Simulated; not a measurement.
NbC2: rattling a relaxed structure

It was reached by relaxing an invented guess, and it needn't be the stable form of this composition.

All numbers below come from an electronic-structure code, DFT PBE, scalar-relativistic, plane waves, PAW. Plane waves to 420 eV, a k mesh through Γ of 18×18×18 on the computed 3-atom cell and Gaussian smearing (0.10 eV); no spin polarisation.

The cell below (3 atoms, space group R-3m (No. 166)) is relaxed within its symmetry.

```xyz
3
Lattice="1.3693 0.7906 4.1403 -1.3693 0.7906 4.1403 0.0000 -1.5811 4.1403" Properties=species:S:1:pos:R:3 pbc="T T T"
Nb    0.0000    0.0000    0.0000
C     0.0000    0.0000    2.3186
C     0.0000    0.0000   10.1024
```

For the test a repeat of it with 6 atoms (edges 2.74, 4.43, 4.74 Å) was strained at random (σ = 1.5 % a component), the atoms were moved at random (σ = 0.15 Å), and all was relaxed again on a coarse 8×8×6 mesh (in the run’s order of axes) with 0.20 eV smearing, with no symmetry imposed.

Problem. Is the structure stable against such a distortion?

Solution. It returns, within 1 meV/atom of the unmoved cell on that mesh and with the same symmetry when read at 0.1 Å. No instability shows in this cell; modes of other wave vectors, which need another repeat, aren't tested.

Wall time of the runs, where recorded: PBE single point (6 atoms), 15 s; PBE cell relaxation (2 runs, 3 to 6 atoms), 3.5 to 7.3 min each. They ran on one thread of AMD EPYC (Zen 3). Each time covers all that its run computed. The hosts were shared with other jobs. The program was a development build.
